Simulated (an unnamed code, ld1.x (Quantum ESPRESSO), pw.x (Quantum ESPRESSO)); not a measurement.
**Equation-of-state test of one ultrasoft potential (Ta (Z = 73))**

* Element: tantalum
* Generator: ld1.x (Quantum ESPRESSO) 7.5
* Type: ultrasoft
* Functional: PBE
* Relativity: scalar-relativistic
* Frozen core: [Kr] 4d10 4f14 5s2
* Valence charge: 11
* Reference configuration: 5p6 5d3 6s2 6p0
* Partial waves: 6s (bound): rcut 2.60, rcutus 3.10 bohr; 6s channel at 0.95 Ry: rcut 2.60, rcutus 3.10 bohr; 5p (bound): rcut 1.80, rcutus 2.10 bohr; 6p (bound, empty): rcut 1.80, rcutus 2.10 bohr; 5d (bound): rcut 2.15, rcutus 2.80 bohr; 5d channel at 3.85 Ry: rcut 2.15, rcutus 2.80 bohr
* Local potential: all-electron potential smoothed inside 2.80 bohr (lloc = -1)
* Core correction: Bessel-smoothed model core, default radius (core density twice the valence density)
* Augmentation charge: PSQ, inside the norm-conserving radii

Atomic tests: cutoffs needed: 18 Ry and 35 Ry (the cutoffs (Ry, on a coarse ladder) from which the occupation-weighted sum of valence levels, in a spherical-Bessel basis at the reference potential, stays within 10 and 1 mRy of its value at 400 Ry); ghost test: no extra level below or beside the all-electron valence levels (s, p, d, f tested) (spherical-Bessel basis up to 400 Ry, 20 bohr box); configuration tests: test run stopped at test 1 of 7 (negative rho).

Crystal test: fcc Ta in pw.x 7.5, no spin, 13³ k-points, Fermi–Dirac smearing 0.01 Ry, cutoffs 45/360 Ry. The reference is all-electron LAPW (unnamed code) with the same functional, mesh and smearing; V0 and B0 come from Birch–Murnaghan fits to the pressures at five volumes. Errors are pseudo minus all-electron; Δ is the rms difference of the E(V) curves that follow from these fits, minima aligned, over ±6 % about the mean V0. Mesh and smearing are coarse, so the numbers serve the comparison and aren't converged zero-temperature values; the lattice is a test structure that the element need not adopt.

```
V (Å³/atom)  P all-electron (GPa)  P pseudo (GPa)
     17.984                  9.60           35.53
     18.458                  4.06           28.31
     18.931                 -0.85           21.85
     19.404                 -5.22           16.06
     19.878                 -9.10           10.86
```

All-electron: a0 = 4.224 Å (V0 = 18.84 Å³/atom), B0 = 188.4 GPa.

Pseudopotential: mean pressure error (GPa): +22.83. The pressure does not cross zero within the volumes sampled, so no fit is given. The largest radius (3.10 bohr) exceeds half the bond length (2.83 bohr), so the spheres overlap, which is one possible source of error among others. This is a poor potential for the solid. Atomic configuration tests: test run stopped at test 1 of 7 (negative rho).

Question: At the middle volume, how do free energy and pressure move when the wave cutoff is lowered (ecutrho held at 360 Ry)?

Answer:

```
cutoff (Ry)  shift of F (meV/atom)  shift of P (GPa)
         20                 +742.1            -11.90
         27                 +122.7             -4.46
         36                  +11.0             +0.15
```

The run at the middle volume (84 k-points, 9 iterations) took about 13 s on one core of a shared host (Neoverse-V1, 32 threads, 247 GiB, load 19).
